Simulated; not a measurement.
# ThS: the cost of one run

Method: DFT PBE with spin–orbit coupling, plane waves, PAW.

2 further runs of the same task are left out: 1 for a known fault of the program, 1 set aside as unsound or not needed.

## 1. The starting structure

The structure is cubic, space group Fm-3m (No. 225). The conventional cell has a = 5.714 Å, b = 5.714 Å, c = 5.714 Å, α = 90.00°, β = 90.00°, γ = 90.00°. Th (site symmetry m-3m) is surrounded by 6 S at 2.86 Å. S (site symmetry m-3m) has 6 Th at 2.86 Å as nearest neighbours.

Coordinates:

```
CELL_PARAMETERS angstrom
0.00000 2.85679 2.85679
2.85679 0.00000 2.85679
2.85679 2.85679 0.00000
ATOMIC_POSITIONS crystal
Th 0.50000 0.50000 0.50000
S 0.00000 0.00000 0.00000
```

This cell comes from an earlier session at PBE with spin–orbit coupling: 23.315 Å³/atom at -0.09 GPa, on a 10×10×10 mesh.

Volume factors to run: 0.980, 1.020, 0.960, 1.040, 1.070.

## 2. At 0.980 of the relaxed volume

File input.yaml:

```yaml
crystal:
  lattice:
    - [0.0, 2.8376172937, 2.8376172937]
    - [2.8376172937, 0.0, 2.8376172937]
    - [2.8376172937, 2.8376172937, 0.0]
  atoms:
    - { symbol: Th, position: [0.5, 0.5, 0.5] }
    - { symbol: S, position: [0.0, 0.0, 0.0] }
basis:
  ecutwfc: 420
  ecutrho_ratio: 4
kpoints:
  mp_grid: { grid: [10, 10, 10] }
hamiltonian:
  xc: pbe
scf:
  occupations: { method: gaussian, width: 0.05 }
output:
  forces: true
  stress: true
  eigenvalues: true
  populations: true
  hubbard: { sites: [{ species: Th, l: f }] }
magnetization:
  noncollinear: true
  spin_orbit: true
```

Started as:

```sh
$ dft run input.yaml --threads 4 --pin off --max-ram 8192MiB --backend cpu --events-out ev --progress --plain --runs-dir out
```

**Question.** How long does this run take on 4 threads of Arm Neoverse V2, shared host, and how much memory does it need?

About 2.9 s, with a peak of 0.57 GiB.
